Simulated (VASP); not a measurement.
# In: molecular dynamics with a monitored distance, by stops when the distance exceeds

In, I4/mmm (no. 139), 16 atoms in the cell. PBE, molecular dynamics; PAW potentials In (PBE set).

| Stops when the distance exceeds (Å) | Largest distance met (Å) | Steps run | Mean temperature (K) | Time (s) |
|---|---|---|---|---|
| 3.446 | 3.251 | 80 | 390 | 289 |
| 5.202 | 3.251 | 80 | 390 | 350 |

Limits: 320 fs of 16 atoms are too short for converged averages; the distance is that to the nearest periodic copy, which so small a cell caps.

## Input of the first row

INCAR:
```
SYSTEM = In
GGA = PE
PREC = Normal
ENCUT = 200
EDIFF = 1E-5
NELMIN = 4
NELM = 60
ALGO = Fast
LREAL = Auto
LASPH = .True.
ISMEAR = -1
SIGMA = 0.05
ISYM = 0
LWAVE = .False.
LCHARG = .False.
IBRION = 0
NSW = 80
POTIM = 4.0
TEBEG = 600
TEEND = 600
ISIF = 2
MDALGO = 1
ANDERSEN_PROB = 0.05
RANDOM_SEED = 971699 0 0
VALUE_MAX = 3.446
VALUE_MIN = 1.625
KPAR = 2
```

KPOINTS:
```
k-points
0
Monkhorst-Pack
  2 2 2
```

ICONST:
```
R 1 3 7
```

POSCAR:
```
In
1.0
    6.5018800000      0.0000000000      0.0000000000
    0.0000000000      6.5018800000      0.0000000000
    0.0000000000      0.0000000000      9.8948000000
In
16
Direct
    0.0000000000      0.0000000000      0.0000000000
    0.0000000000      0.0000000000      0.5000000000
    0.0000000000      0.5000000000      0.0000000000
    0.0000000000      0.5000000000      0.5000000000
    0.5000000000      0.0000000000      0.0000000000
    0.5000000000      0.0000000000      0.5000000000
    0.5000000000      0.5000000000      0.0000000000
    0.5000000000      0.5000000000      0.5000000000
    0.2500000000      0.2500000000      0.2500000000
    0.2500000000      0.2500000000      0.7500000000
    0.2500000000      0.7500000000      0.2500000000
    0.2500000000      0.7500000000      0.7500000000
    0.7500000000      0.2500000000      0.2500000000
    0.7500000000      0.2500000000      0.7500000000
    0.7500000000      0.7500000000      0.2500000000
    0.7500000000      0.7500000000      0.7500000000
```

Commands:
```
cat potpaw_PBE.64/In/POTCAR > POTCAR
mpirun -np 2 vasp_std > vasp.out
```

Changes of the last row against the first:
```
- VALUE_MAX = 3.446
+ VALUE_MAX = 5.202
```

VASP 6.6.1 took 289 s on 2 cores (Intel Xeon 6975P-C (Granite Rapids)), a shared host.
